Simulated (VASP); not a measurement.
Ga3Sb:

```
Ga Sb
1.0
     4.16206    0.00000    0.00000
    -0.20395    4.87690    0.00000
    -0.02061   -0.01145    8.70354
Ga Sb
6 2
Direct
  0.00928 0.49000 0.26993
  0.02416 0.50296 0.77082
  0.51357 0.48608 0.01741
  0.50321 0.49718 0.51130
  0.00064 0.95765 0.99101
  0.00278 0.95886 0.49321
  0.50361 0.01032 0.23919
  0.51007 0.03416 0.73850
```

The cell was built by a generator and needn't be a form met in nature.

| Property | Result |
| --- | --- |
| Program | VASP 6.6.1 |
| Task | relaxation of cell and atoms |
| Functional | PBE |
| Potentials or basis | VASP PAW PBE potentials, release 64 (Ga_d, Sb) |
| Cutoff | 520 eV |
| k mesh | 6 × 4 × 4 |
| Occupations | gaussian, width 0.1 eV |
| Spin | no spin polarisation |

At the start: pressure -0.1 GPa; volume 22.08 Å³/atom.

Where does the relaxation end?

Over 71 steps the energy falls by 10.6 meV/atom and the volume is 22.16 Å³/atom (+0.4 %); space group P1 (No. 1, to 0.05 Å).

The path:
```csv
step,energy change (eV),largest force (eV/Å),pressure (GPa),volume (Å³)
1,0.0000,0.0945,-0.10,176.66
3,-0.0240,0.0663,0.35,175.26
5,-0.0259,0.0576,0.47,174.75
7,-0.0332,0.0639,-0.03,176.47
9,-0.0336,0.0679,-0.12,176.97
11,-0.0460,0.0622,-0.09,176.46
13,-0.0497,0.0537,0.05,176.22
15,-0.0540,0.0691,0.15,175.97
17,-0.0572,0.0731,-0.27,177.70
19,-0.0632,0.0599,-0.08,177.05
21,-0.0636,0.0581,0.04,176.86
23,-0.0671,0.0383,0.06,177.09
25,-0.0678,0.0280,-0.09,177.55
27,-0.0683,0.0305,-0.09,177.62
29,-0.0687,0.0411,0.26,176.30
31,-0.0697,0.0305,-0.03,176.96
33,-0.0702,0.0309,-0.06,177.04
35,-0.0714,0.0338,-0.04,177.35
37,-0.0732,0.0313,0.10,177.02
39,-0.0734,0.0319,0.13,176.91
41,-0.0744,0.0298,-0.09,177.67
43,-0.0761,0.0293,-0.02,177.40
45,-0.0766,0.0420,-0.01,177.16
47,-0.0785,0.0435,0.14,176.81
49,-0.0802,0.0487,0.35,175.80
51,-0.0809,0.0472,0.28,176.18
53,-0.0820,0.0454,0.01,177.19
55,-0.0823,0.0439,0.06,176.97
57,-0.0824,0.0443,0.11,176.91
59,-0.0828,0.0422,0.05,177.07
61,-0.0836,0.0343,-0.12,177.73
63,-0.0841,0.0231,-0.02,177.44
65,-0.0842,0.0176,-0.02,177.24
67,-0.0842,0.0169,0.00,177.23
69,-0.0843,0.0108,0.04,177.20
71,-0.0844,0.0081,0.03,177.28
```

Final structure:
```
CELL_PARAMETERS angstrom
4.06589 -0.04011 -0.05372
-0.24000 5.06282 -0.03139
-0.13900 -0.07839 8.61875
ATOMIC_POSITIONS crystal
Ga 0.02082 0.51000 0.25439
Ga 0.02340 0.51224 0.75300
Ga 0.50013 0.48576 0.00652
Ga 0.50153 0.48542 0.50553
Ga 0.99991 0.91232 0.00272
Ga 0.00038 0.91516 0.50310
Sb 0.50942 0.05651 0.25266
Sb 0.51174 0.05981 0.75347
```

Timing: the PBE cell relaxation behind this (8 atoms in its input) took 25 min of wall time on 8 MPI ranks of Intel Xeon 6975P-C (Granite Rapids). Launch command: `mpirun -np 8 vasp_std > vasp.out`. The host was shared with other jobs, which can slow a run.
